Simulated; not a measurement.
# HfSO: the cost of one run

Code: an electronic-structure code. PAW datasets, plane waves. No spin polarisation. The prototype was imposed, so other structures may be more stable.

### Step 1. Starting point

The unstrained cell was relaxed with r2SCAN; in each strained cell the atoms were relaxed again with r2SCAN. Names of k-points are those of the unstrained zone, where strain can split equivalent points. First state: +0.5 % equal strain in all in-plane directions.

The sheet's in-plane cell has a = 3.420 Å, b = 3.420 Å (γ = 120.0°), and its outermost atoms lie 2.39 Å apart along the normal. Around Hf lie 3 O at 2.14 Å and 3 S at 2.52 Å; around O lie 3 Hf at 2.14 Å; around S lie 3 Hf at 2.52 Å.

Coordinates:

```
CELL_PARAMETERS angstrom
3.42036 0.00000 0.00000
-1.71018 2.96212 0.00000
0.00000 0.00000 29.85314
ATOMIC_POSITIONS crystal
Hf 0.00000 0.00000 0.30969
O 0.33333 0.66667 0.33747
S 0.66667 0.33333 0.25727
```
Two periodic directions, a and b.

From earlier runs on the unstrained cell: PBE 2.02 eV, r2SCAN 2.38 eV, HSE06 2.99 eV; a = 3.403 Å.

### Step 2. +0.5 % equal strain in all in-plane directions: PBE

input.yaml reads:

```yaml
crystal:
  lattice:
    - [3.420357922, 0.0, 0.0]
    - [-1.710178961, 2.9621168505, 0.0]
    - [0.0, 0.0, 29.8531385176]
  atoms:
    - { symbol: Hf, position: [0.0, 0.0, 0.3096860443] }
    - { symbol: O, position: [0.3333333333, 0.6666666667, 0.337470756] }
    - { symbol: S, position: [0.6666666667, 0.3333333333, 0.2572707186] }
  periodic: [true, true, false]
kpoints:
  mp_grid: { grid: [12, 12, 1] }
  band_path:
    path:
      - [0.0, 0.0, 0.0]
      - [0.5, 0.0, 0.0]
      - [0.3333333333, 0.3333333333, 0.0]
      - [0.0, 0.5, 0.0]
    npoints: 1
hamiltonian:
  xc: pbe
scf:
  occupations: { method: fermi_dirac, width: 0.02 }
  n_extra_bands: 4
output:
  forces: true
  stress: true
  eigenvalues: true
```

Launch:

```console
$ dft run input.yaml --threads 4 --pin off --max-ram 5529MiB --backend cpu --events-out ev --progress --plain --runs-dir out
```

**Question.** How long does this run take on 4 threads of Arm Neoverse V1, shared host, and how much memory does it need?

About 5.2 s, with a peak of 0.6 GiB.
